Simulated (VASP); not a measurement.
# SiC4: single point with PBE

The system is SiC4.

```xyz
5
Lattice="-2.5327 2.5327 2.5327 2.5327 -2.5327 2.5327 2.5327 2.5327 -2.5327" Properties=species:S:1:pos:R:3 pbc="T T T"
Si    0.0000    0.0000    0.0000
C     1.2663    1.2663   -1.2663
C     1.2663   -1.2663    1.2663
C    -1.2663    1.2663    1.2663
C     1.2663    1.2663    1.2663
```

The cell was built by a generator and needn't be a form met in nature.

The cell isn't the ideal one: species swapped into the MnGa4 type (Im-3m, No. 229).

- Program: VASP 6.6.1
- Task: single point
- Functional: PBE
- Potentials or basis: VASP PAW PBE potentials, release 64 (Si, C)
- Cutoff: 520 eV
- k mesh: 6 × 6 × 6
- Occupations: gaussian, width 0.1 eV
- Spin: no spin polarisation
- Dipole correction: no
- Further INCAR settings: ALGO = Normal; EDIFF = 1e-06; NBANDS = 18

The pressure is -32.6 GPa and the band gap on the k mesh is none (metal or under the smearing width).

Levels at points of the mesh, in eV from the Fermi level:
```
           k point  band 6  band 7  band 8  band 9  band 10  band 11  band 12  band 13  band 14  band 15
(0.00, 0.00, 0.00)   -5.27   -5.27   -2.08   -2.08    -2.08    -0.97     2.57     2.57     2.57     3.60
(0.50, 0.00, 0.00)   -5.07   -1.31   -1.14   -0.43    -0.41    -0.37     0.08     1.29     1.70     3.54
(0.50, 0.50, 0.50)   -4.37   -4.37   -1.64   -1.64    -1.64     3.09     3.09     3.09     3.99     3.99
```

Run time: 9.3 s on 1 thread of Intel(R) Xeon(R) Platinum 8559C (Emerald Rapids) (shared host), peak memory 0.19 GiB.

Caveat: the pressure on the cell as given is tens of GPa.
